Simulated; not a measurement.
**As started on a Ge site in diamond Ge, 64 atoms, charge 0**

All numbers come from an electronic-structure code (PAW, plane waves, no spin–orbit coupling) at the single k point (¼, ¼, ¼) without its symmetry partners. The atoms were relaxed with PBEsol in a fixed cell; other functionals are single points on those atoms unless said otherwise. The valence top and gap of the host come from its small cell on a dense mesh, with the band extrema sought between the mesh points, lined up by the mean potential, PBEsol gap 0.00 eV, r²SCAN gap 0.35 eV.

Cell: a = 11.351 Å, b = 11.351 Å, c = 11.351 Å, α = 90.00°, β = 90.00°, γ = 90.00°.

Nearest atoms after relaxation, from the placed atom (for vacancies from the middle of the vacant sites): Ge at 2.50 Å, Ge at 2.50 Å, Ge at 2.50 Å, Ge at 2.51 Å.

Chemical potentials μ are those of reference phases of the elements at zero temperature by the same functional (the usual solids, diamond for C, grey Sn, and the molecules H2, N2, O2, F2, Cl2, Br2 and S8).

```csv
functional,E(defect) − E(host) − Σ nμ + q·E_VBM (eV),monopole (eV),alignment (eV),formation energy at E_F = VBM (eV),moment (μB),"wall time, shared host"
PBEsol,0.36,0.00,0.00,0.36,0.8,8.3 s on NVIDIA GB300 (relaxation)
r²SCAN,0.51,0.00,0.00,0.51,1.0,16 s on NVIDIA GB300
```

r²SCAN one-electron levels near the gap (the ten most localised at most), from the host's valence top:

| level (eV) | spin | filling | atoms sharing it | element of the atom with most weight |
| --- | --- | --- | --- | --- |
| 0.38 | up | 1.00 | 54.9 | spread |
| 0.50 | down | 0.00 | 58.4 | spread |

One k point and a cell of this size can leave errors of several tenths of an eV in such numbers.
